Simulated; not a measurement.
**NaCaBe₂B₂O₆F: O-17 NMR of the central transition**

Cell: a measured structure from the Crystallography Open Database (COD), ions relaxed with PBE at fixed cell.

```
Na Ca Be B O F
1.0
     2.31160   -4.00400    0.00000
     2.31160    4.00400    0.00000
     0.00000    0.00000   14.18200
Na Ca Be B O F
2 2 4 4 12 2
Direct
  0.88747 0.88101 0.86235
  0.88101 0.88747 0.36235
  0.88520 0.90561 0.11191
  0.90561 0.88520 0.61191
  0.25809 0.57960 0.97408
  0.57960 0.25809 0.47408
  0.20855 0.57157 0.74934
  0.57157 0.20855 0.24934
  0.52462 0.21951 0.72285
  0.21951 0.52462 0.22285
  0.59054 0.22941 0.00052
  0.22941 0.59054 0.50052
  0.55618 0.50764 0.99614
  0.50764 0.55618 0.49614
  0.32421 0.92033 0.02438
  0.92033 0.32421 0.52438
  0.89889 0.25715 0.98567
  0.25715 0.89889 0.48567
  0.24352 0.25121 0.73179
  0.25121 0.24352 0.23179
  0.83311 0.49562 0.73616
  0.49562 0.83311 0.23616
  0.47615 0.91025 0.69542
  0.91025 0.47615 0.19542
  0.30083 0.68714 0.86098
  0.68714 0.30083 0.36098
```

Atoms are numbered from 1 in the order listed; like atoms form one site, named after its first atom.

Method: Kohn–Sham DFT, r2SCAN, plane waves and PAW, scalar-relativistic, 500 eV cutoff, Γ-centred 5×5×2 k-points, Fermi–Dirac smearing 0.02 eV.

O-17 has I = 5/2 and Q = -25.58 mb (Pyykkö 2018); at 16.4 T its Larmor frequency is ν₀ = 94.7 MHz. Only the quadrupole interaction is simulated: positions count from each site's isotropic chemical shift, and J coupling is left out, as are shift anisotropy and dipolar coupling, which fast spinning averages.

**Question.** Give C_Q, η, the quadrupolar product P_Q = |C_Q|(1 + η²/3)^½, the second-order isotropic shift and the breadth of the pattern (fast magic-angle spinning) for each O site.

**Answer.** 

| site | first shell | C_Q (MHz) | η | P_Q (MHz) | δ_QIS (ppm) | breadth (kHz) |
| --- | --- | --- | --- | --- | --- | --- |
| O13 | 1 B at 1.37 Å, 1 Be at 1.60 Å, angle 136°; also 1 Ca at 2.37 Å, 1 Na at 2.51 Å | -3.86 | 0.99 | 4.44 | -13.2 | 2.74 |
| O15 | 1 B at 1.38 Å, 1 Be at 1.61 Å, angle 122°; also 2 Ca at 2.35–2.91 Å, 1 Na at 3.00 Å | -3.85 | 0.86 | 4.30 | -12.4 | 2.63 |
| O17 | 1 B at 1.38 Å, 1 Be at 1.59 Å, angle 130°; also 1 Ca at 2.40 Å, 1 Na at 2.45 Å | -3.85 | 0.82 | 4.26 | -12.1 | 2.60 |
| O19 | 1 B at 1.38 Å, 1 Be at 1.59 Å, angle 131°; also 1 Ca at 2.36 Å, 1 Na at 2.50 Å | 3.71 | 0.99 | 4.27 | -12.2 | 2.53 |
| O21 | 1 B at 1.37 Å, 1 Be at 1.60 Å, angle 137°; also 1 Ca at 2.42 Å, 1 Na at 2.45 Å | -3.99 | 0.95 | 4.55 | -13.8 | 2.90 |
| O23 | 1 B at 1.39 Å, 1 Be at 1.62 Å, angle 121°; also 2 Ca at 2.36–2.84 Å, 1 Na at 3.08 Å | -3.99 | 0.82 | 4.41 | -13.0 | 2.79 |

δ_QIS = −(ν_Q²/30ν₀²)[I(I+1) − 3/4](1 + η²/3) × 10⁶ ppm with ν_Q = 3|C_Q|/[2I(2I−1)]; it falls as 1/B₀² in ppm, and the breadth as 1/B₀ in kHz.

The largest force is 0.3 eV/Å, so the atoms aren't at the calculated equilibrium and relaxing them would move these values.

Hardware: 1 thread of Intel Xeon Platinum 8559C (Emerald Rapids) (x86_64; 4 cores open to the job, memory cap 3.0 GiB, no GPU), a shared host with a load of 0.5 a core. Wall time 66 s, CPU time 66 s, peak memory 1.3 GiB.
